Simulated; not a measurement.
# Density of states of CuCl₂

```cif
data_structure
_symmetry_space_group_name_H-M 'P 1'
_symmetry_Int_Tables_number 1
_cell_length_a 4.3718
_cell_length_b 4.3718
_cell_length_c 4.3718
_cell_angle_alpha 60.000
_cell_angle_beta 60.000
_cell_angle_gamma 60.000
_cell_volume 59.08
loop_
_atom_site_label
_atom_site_type_symbol
_atom_site_fract_x
_atom_site_fract_y
_atom_site_fract_z
_atom_site_occupancy
Cu1 Cu 0.00000 0.00000 0.00000 1
Cl1 Cl 0.25000 0.25000 0.25000 1
Cl2 Cl 0.75000 0.75000 0.75000 1
```

The runs use the primitive cell with vectors (0.000, 3.091, 3.091), (3.091, 0.000, 3.091), (3.091, 3.091, 0.000) Å, to which the k mesh refers.

The conventional cell has a = 6.183 Å, b = 6.183 Å, c = 6.183 Å, α = 90.00°, β = 90.00°, γ = 90.00°. Cu (atom 1) has 8 Cl at 2.68 Å as nearest neighbours. Cl (atom 2) has 4 Cu at 2.68 Å as nearest neighbours.

The cell was built from the fluorite type and relaxed in the same program, and has space group Fm-3m; it needn't be a known or the stable phase.

All numbers below come from DFT, PBE, all-electron LAPW, scalar-relativistic.

Settings: a Γ-centred 11×11×11 k mesh, Fermi–Dirac smearing of 0.03 eV, basis error target 0.5 meV/atom, no spin polarisation.

Problem. Where is the centre of the filled Cu 3d states between -14 eV and the top of the filled states?

Solution. -1.34 eV from the Fermi level.

Problem. Tabulate the density of states.

Solution. States per eV and cell, averaged over 0.4 eV, from -5.4 to 3.6 eV, with energies (bin centres) from the Fermi level; empty bins are left out. The partial columns, the largest 3 alone, are projections on Löwdin-orthogonalised atomic shells (those that the program's projection atoms carry: the occupied ones and, for some elements, an empty d or f shell; other empty shells have no column), summed over atoms of an element. Weights on diffuse s and p shells depend on that basis and aren't pure angular character.
| E (eV) | total | Cl 3p | Cu 3d | Cu 4s |
| --- | --- | --- | --- | --- |
| -5.3 | 0.63 | 0.49 | 0.02 | 0.12 |
| -4.9 | 1.24 | 0.97 | 0.02 | 0.22 |
| -4.5 | 1.65 | 1.39 | 0.06 | 0.17 |
| -4.1 | 4.01 | 3.50 | 0.29 | 0.15 |
| -3.7 | 3.89 | 3.19 | 0.55 | 0.10 |
| -3.3 | 3.37 | 2.64 | 0.61 | 0.06 |
| -2.9 | 1.12 | 0.86 | 0.20 | 0.03 |
| -2.5 | 3.39 | 2.54 | 0.75 | 0.04 |
| -2.1 | 4.93 | 2.83 | 2.00 | 0.03 |
| -1.7 | 3.73 | 1.82 | 1.85 | 0.01 |
| -1.3 | 10.47 | 0.96 | 9.41 | 0.03 |
| -0.9 | 3.92 | 0.75 | 3.09 | 0.01 |
| -0.5 | 2.15 | 0.86 | 1.25 | 0.01 |
| -0.1 | 9.11 | 4.76 | 4.30 | 0.00 |
| 0.3 | 1.40 | 0.93 | 0.47 | 0.00 |
| 3.1 | 0.05 | 0.00 | 0.00 | 0.03 |
| 3.5 | 0.22 | 0.03 | 0.00 | 0.14 |

The run behind this (3 atoms in its input) took 34 s on one thread of Intel Xeon Platinum 8488C (Sapphire Rapids). Launch command: `dft run input.yaml --threads 1 --pin off --max-ram 3072MiB --backend cpu --events-out ev --progress --plain --runs-dir out`. The host was shared, and the program was a development build.
